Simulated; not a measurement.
**Cs₂SnBr₆: reading a single point**

```
Br Sn Cs
1.0
     0.00000    5.27967    5.27967
     5.27967    0.00000    5.27967
     5.27967    5.27967    0.00000
Br Sn Cs
6 1 2
Direct
  0.74535 0.25465 0.25465
  0.25465 0.74535 0.25465
  0.25465 0.74535 0.74535
  0.74535 0.25465 0.74535
  0.25465 0.25465 0.74535
  0.74535 0.74535 0.25465
  0.50000 0.50000 0.50000
  0.25000 0.25000 0.25000
  0.75000 0.75000 0.75000
```

Level: r2SCAN, no spin polarisation; 500 eV; 4×4×4 Γ-centred mesh; fermi-dirac occupations (width 0.1 eV); the program, fixed geometry.

(1) Is the cell too large or too small?

(2) Is it stable against the elements?

(3) Which orbitals make up the band edges?

(4) Is there a gap, and of what kind?

Origin: a known structure type with other elements, at an estimated volume, so it need not be a known compound. Caveats: no spin-orbit coupling, which can shift this gap by tenths of an eV.

## Answers

(1) The pressure is 2.5 GPa (compression positive), so with the atoms held at these fractions the cell would first expand.

(2) -1.43 eV an atom against the elements' usual phases (free molecules for gases, crystals otherwise, with no correction for O₂ or N₂), so it is bound against them; other compounds may still compete. Relaxing would lower it.

(3) Within 0.7 eV of the edges, the states project mainly on Br p (98 %) below the gap and on Br p (54 %) and Sn s (38 %) above it.

(4) The gap is 1.74 eV, direct at the points sampled.

The run behind this (9 atoms in its input) needed 85 s of wall time on one thread (processor not recorded). The program was a development build.
